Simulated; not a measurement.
Method: DFT PBE, scalar-relativistic, plane waves, PAW. Cutoff 420 eV, Γ-centred meshes of about 0.25 Å⁻¹ or finer for metals and 0.3 Å⁻¹ for insulators (2π included), Gaussian smearing. Collinear spin where magnetic atoms keep a moment.

All energies are static (0 K, no zero-point motion).

Compare these two cells of WCl5, each relaxed at this level.

A. (ferromagnetic moments up to 0.5 μB)

```xyz
6
Lattice="-3.9887 3.9887 3.7824 3.9887 -3.9887 3.7824 3.9887 3.9887 -3.7824" Properties=species:S:1:pos:R:3 pbc="T T T"
W     0.0000    0.0000    0.8434
Cl    2.1517    0.4549    1.5015
Cl    5.8256   -0.4549    1.5015
Cl   -0.4549    2.1517    1.5015
Cl    0.4549    5.8256    1.5015
Cl    0.0000    0.0000    6.2181
```

B. (ferromagnetic moments up to 0.5 μB)

```xyz
6
Lattice="-4.5929 4.5929 2.4133 4.5929 -4.5929 2.4133 4.5929 4.5929 -2.4133" Properties=species:S:1:pos:R:3 pbc="T T T"
W     0.0000    0.0000    0.0000
Cl    4.0852    2.3427    2.4133
Cl    6.9356    0.5076    0.0000
Cl    0.5076    2.2502    0.0000
Cl   -2.3427    4.0852    2.4133
Cl    0.0000    0.0000    2.4133
```

Question: Which form is favoured at zero pressure, and by what margin per atom?

Answer: A is lower, by 58 meV/atom. A has space group I4 (No. 79), 40.1 Å³/atom and a gap of 0.39 eV on its mesh; B has space group I4/m (No. 87), 33.9 Å³/atom and no gap. Counting Cl atoms around W (those within 1.25 times the shortest such distance or 1.15 times the sum of covalent radii), A has W 5 and B has W 6. In A, W has 5 Cl at 2.19–2.30 Å; Cl on a site of symmetry 1 is surrounded by 1 W at 2.30 Å; Cl on a site of symmetry 4 is surrounded by 1 W at 2.19 Å. In B, around W lie 6 Cl at 2.31–2.41 Å; around Cl on a site of symmetry m lies 1 W at 2.31 Å; Cl on a site of symmetry 4/m is surrounded by 2 W at 2.41 Å. Both come from trial cells of a structure search, whose lowest cell (P-1, 33.7 Å³/atom) lies 47 meV/atom below the lower of the two.

Weakly bound directions are ill-defined at this level, which has no dispersion term (I4, I4/m), and this can change margins and order among such cells. These runs have no spin–orbit coupling, which can matter for W. Kohn–Sham gaps at this level usually fall short of measured ones. The magnetic state reached may not be the lowest. Small gaps are read on the mesh alone, and bands can cross between its points. Cells relaxed within their symmetry can be saddle points. Some types were kept out of the candidates beforehand, so the set may lack a known form.

The preference for A is one for separate square-pyramidal WCl5 molecules over chains of octahedra joined through linear Cl bridges. B gains a sixth W–Cl contact, but its shared Cl atoms bind at 2.41 Å, against 2.31 Å for the terminal ones, so the extra coordination apparently does not repay the weakened axial bonds. Missing dispersion attraction probably also favours the more open A, so the 58 meV/atom margin is weak evidence for five-coordination.

Both cells hold one d¹ W(V) centre and hence an odd number of electrons, so the gap in A depends on spin splitting of a narrow, singly occupied d level. In B, coupling through the bridges and near-degenerate t2g-derived levels probably leave a partly filled band.

Neither cell is the known form of tungsten pentachloride, which consists of W2Cl10 dimers with edge-sharing octahedra. With a single W per primitive cell, neither could form such pairs, so the ordering ranks two competing motifs and does not identify the ground state.

Timing: 3 of the runs behind this (PBE cell relaxation; inputs of 6 to 12 atoms) took 2.5 to 13 min of wall time each, on 1 to 4 threads of Intel Xeon at 2.7 GHz. Launch command of the longest: `dft run input.yaml --threads 1 --pin off --max-ram 2560MiB --backend cpu --events-out ev --progress --plain --runs-dir out`. The hosts were shared with other jobs. The program was a development build.
